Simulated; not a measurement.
# Calculated with an electronic-structure code: TiTe, settings compared

The command:

```bash
dft run input.yaml --threads 1 --pin off --max-ram 2560MiB --backend cpu --events-out ev --progress --plain --runs-dir out
```

input.yaml:

```yaml
crystal:
  lattice:
    - [3.00410663, 3.00410663, 0.0]
    - [-3.00410663, 3.00410663, 0.0]
    - [0.0, 0.0, 6.00821326]
  atoms:
    - { symbol: Ti, position: [0.0, 0.0, 0.0], spin: 1.6 }
    - { symbol: Ti, position: [0.5, 0.5, 0.5], spin: -1.6 }
    - { symbol: Te, position: [0.0, 0.0, 0.5] }
    - { symbol: Te, position: [0.5, 0.5, 0.0] }
kpoints:
  mp_grid: { grid: [4, 4, 3], shift: [0, 0, 0] }
magnetization:
  spin_polarized: true
scf:
  occupations: { method: fermi_dirac }
hamiltonian:
  pseudopotentials: { kind: paw }
  xc: r2scan
basis:
  ecutwfc: 500
output:
  forces: true
  stress: true
  eigenvalues: true
```

Origin of the cell: a known structure type with other elements, at an estimated volume, so it need not be a known compound.

The smearing width isn't typed, so it takes its default of 0.1 eV.

Output of this run (shortened):

```
SCF iter   1: F=—  HF=-18999.506051 eV  Δρ=1.26e-2  dr2=3.87e-1  dr2_τ=6.78e-3  dr2_m=5.38e-2  M=-0.000 μB ∫|m|=3.258 μB
SCF iter   2: F=—  HF=-18999.774129 eV  Δρ=1.19e-2  dr2=1.54e-1  dr2_τ=4.30e-3  dr2_m=6.56e-2  M=-0.000 μB ∫|m|=3.377 μB  κ⁻¹=1.0e0(r=1)
SCF iter   3: F=—  HF=-19000.515960 eV  Δρ=1.81e-2  dr2=2.94e-1  dr2_τ=6.95e-3  dr2_m=1.72e-1  M=0.000 μB ∫|m|=3.554 μB
SCF iter   4: F=—  HF=-19000.517176 eV  Δρ=7.67e-3  dr2=1.83e-1  dr2_τ=3.39e-3  dr2_m=2.45e-2  M=-0.000 μB ∫|m|=3.828 μB
SCF iter   5: F=—  HF=-19000.554887 eV  Δρ=5.04e-3  dr2=8.74e-2  dr2_τ=5.54e-4  dr2_m=1.01e-2  M=0.000 μB ∫|m|=3.823 μB  κ⁻¹=1.0e0(r=1)
[… 6 lines left out …]
SCF iter  12: F=—  HF=-19000.589409 eV  Δρ=5.08e-5  dr2=7.33e-6  dr2_τ=4.49e-8  dr2_m=9.53e-7  M=-0.000 μB ∫|m|=3.826 μB  κ⁻¹=2.9e-6(r=8)
SCF iter  13: F=—  HF=-19000.589419 eV  Δρ=1.54e-5  dr2=5.36e-7  dr2_τ=9.57e-9  dr2_m=4.81e-8  M=-0.000 μB ∫|m|=3.825 μB  κ⁻¹=2.9e-7(r=8)
SCF iter  14: F=—  HF=-19000.589419 eV  Δρ=1.14e-5  dr2=3.13e-7  dr2_τ=5.55e-9  dr2_m=1.84e-8  M=0.000 μB ∫|m|=3.825 μB  κ⁻¹=5.3e-6(r=8)
SCF iter  15: F=—  HF=-19000.589419 eV  Δρ=3.18e-6  dr2=1.77e-8  dr2_τ=2.93e-10  dr2_m=2.77e-9  M=0.000 μB ∫|m|=3.825 μB  κ⁻¹=7.9e-8(r=8)
SCF iter  16: F=-19000.589419 eV  HF=-19000.589419 eV  Δρ=1.75e-6  dr2=7.36e-9  dr2_τ=8.15e-11  dr2_m=7.72e-10  M=-0.000 μB ∫|m|=3.825 μB
SCF converged after 2 iterations
Magnetization: -0.0000 μB (28.0000 up, 28.0000 down)
Absolute magnetization: 3.8286 μB (∫|ρ↑−ρ↓|, with the PAW one-centre terms)
Spin contamination: 1.8564 ħ² per cell (⟨S²⟩ above its minimum at these occupations)
Per-site moments (μB) at R_I (Å): [(1.622234, 1.239194), (-1.622234, 1.239194), (0.008796, 1.239194), (-0.008796, 1.239194)]
Free energy (F): -19000.698940 eV
Harris-Foulkes:  -19000.698940 eV  (|F-HF|=2.29e-10)
Internal energy: -19000.660838 eV  (E = F + TS)
E sigma→0 (E₀):  -19000.679889 eV
Entropy (-TS):   -0.038102 eV (-9.525 meV/atom)
Fermi energy:    10.260189 eV
--- Per-component energies (eV) ---
  E_band       = -932.172717
  E_kinetic    = 902.886532
  E_local      = -4373.927016  (includes V_loc(G=0)·N_el)
  E_nonlocal   = -592.906203
  E_hartree    = 2369.753233
  E_xc         = -414.421655
  E_vxc        = -485.159972  (∫ρ·V_xc dr)
  E_paw        = -11493.865836  (= ΣΔE_a)
  E_vpaw       = -1153.973054  (= ΣTr[D̂ρ^β])
  E_aug_tail   = 0.000113  (compensation charges beyond the density's cutoff)
  E_vtau       = 31.404588  (kinetic-family band-sum trace: ∫τ·v_τ [+ j·A + Jᵃ·Aᵃ] dr)
  E_ewald      = -5398.242802
  E_core_change = 0.062797  (= ΣΔE_core)
  E_smearing   = -0.038102  (= −TS)
  Σ components = -19000.698940   (vs F -19000.698940, Δ=0.00e0)
--- Forces (eV/Å), atoms counted from 1 ---
  atom   1  Ti    -0.000000    -0.000000     0.000000
  atom   2  Ti    -0.000000     0.000000     0.000000
  atom   3  Te    -0.000000    -0.000000     0.000000
  atom   4  Te    -0.000000     0.000000     0.000000
  max |Σ_I F_I| component: 0.0 eV/Å
--- Stress (GPa, compression-positive) ---
       -4.005840      -0.145059       0.000000
       -0.145059      -4.005840       0.000000
       -0.000000      -0.000000      -3.772776
  P = ⅓ Tr σ = -3.9282 GPa (-39.282 kbar)
```

The same input was run again with these changes:

1. `scf.occupations.method` fermi_dirac → cold; `scf.occupations.width` default → 0.3
2. `basis.xc_grid` default → 4
3. `scf.mixing.algorithm` default → broyden; `scf.mixing.beta` default → 0.3; `scf.mixing.ndim` default → 8; `hamiltonian.hubbard` default → { sites: [{ species: Ti, l: d, u_eff: 2.0 }], double_counting: fll }

| run | end | SCF iterations | P (GPa) | max force component (eV/Å) | gap on mesh (eV) | moment (μB) | ΔE(σ→0) (meV/atom) |
| --- | --- | --- | --- | --- | --- | --- | --- |
| base | converged | 33 | -3.93 | 0.000 | none | 0.00 | 0 |
| 1 | converged | 59 | -3.91 | 0.000 | – | 0.00 | 3.38 |
| 2 | converged | 33 | -3.93 | 0.000 | none | 0.00 | 0.00 |
| 3 | cut by time | 36 | – | – | – | – | – |

Energies are compared only where functional, datasets, charge and starting cell are the same.

Not properties of the system: run 1 (too coarse or loose: `scf.occupations.width` = 0.3).

Caveats of the base run: no spin-orbit coupling, though heavy elements are present; one start, so the magnetic state may not be the lowest; the k mesh is coarse if the cell is a metal.

Run 1: wide smearing.

Time of the base run: 6.9 min on 1 thread of Intel(R) Xeon(R) Platinum 8259CL CPU @ 2.50GHz (Skylake/Cascade Lake), with other jobs on the host, peak memory 1.1 GiB, from the program's own first density.
